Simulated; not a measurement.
The elements of this relaxed trial crystal are hidden behind letters.

```
lattice vectors (Å)
   3.5311   -5.8424    0.0000
   3.5311    5.8424    0.0000
  -2.1970    0.0000    6.1473
fractional positions
X 0.9198 0.0802 0.7500
X 0.0802 0.9198 0.2500
Z 0.4168 0.5832 0.2500
Z 0.5832 0.4168 0.7500
Z 0.7541 0.2459 0.2500
Z 0.2459 0.7541 0.7500
Q 0.5000 0.0000 0.5000
Q 0.0000 0.5000 0.0000
Q 0.8623 0.7323 0.4965
Q 0.7323 0.8623 0.9965
Q 0.2677 0.1377 0.0035
Q 0.1377 0.2677 0.5035
```

The calculation used DFT PBE, scalar-relativistic, plane waves, PAW. The final run on the 12-atom cell used 420 eV, a Γ-centred 6×6×6 mesh, 0.10 eV smearing and collinear spin.

| Item | Value |
| --- | --- |
| Space group | C2/c (No. 15) |
| Conventional cell | a = 7.062 Å, b = 11.685 Å, c = 6.528 Å, β = 109.7° |
| Volume per atom | 21.14 Å³ |
| Density | 4.93 g/cm³ |
| Energy over the elements | −0.47 eV/atom |
| Gap on the 6×6×6 mesh of the 12-atom cell | 0 eV (a metal) |
| Net moment per atom | 0.39 μB |

Energies are uncorrected and count from the elements' standard states at the same level.

**Question.** X is a d-block element of period 4, Z is a p-block element of period 5 and Q is a p-block element of period 3. Which elements are they?

**Answer.** X = V, Z = In, Q = S, so the formula is VIn2S3. Density times volume gives a mean mass of 4.93 × 21.14/1.6605 = 62.8 u per atom, and this set has 62.8 u. V has 4 S at 2.46–2.49 Å and 2 S at 2.79 Å; In on its first site is surrounded by 4 S at 2.76–2.78 Å and 2 S at 3.09 Å; S on a site of symmetry -1 has 4 In at 2.76–2.78 Å and 2 V at 2.79 Å; 2 more sites not described. Other sets within the hints have nearly the same mass, so mass alone doesn't settle it; this one was computed.

No Hubbard U is applied to the 3d shell of V. Another magnetic order may lie lower. A structure relaxed within its symmetry needn't be a true minimum. Another cell of the same search, in C2/m, lies 77 meV/atom lower, so this cell isn't the stable form at this level.

Run times: 3 of the runs behind this (PBE cell relaxation; inputs of 12 atoms) needed 54 s to 24 min of wall time each, on one thread of Intel Xeon Platinum 8488C (Sapphire Rapids). Launch command: `dft run input.yaml --threads 1 --pin off --max-ram 2560MiB --backend cpu --events-out ev --progress --plain --runs-dir out`. The hosts were shared, and the program was a development build.
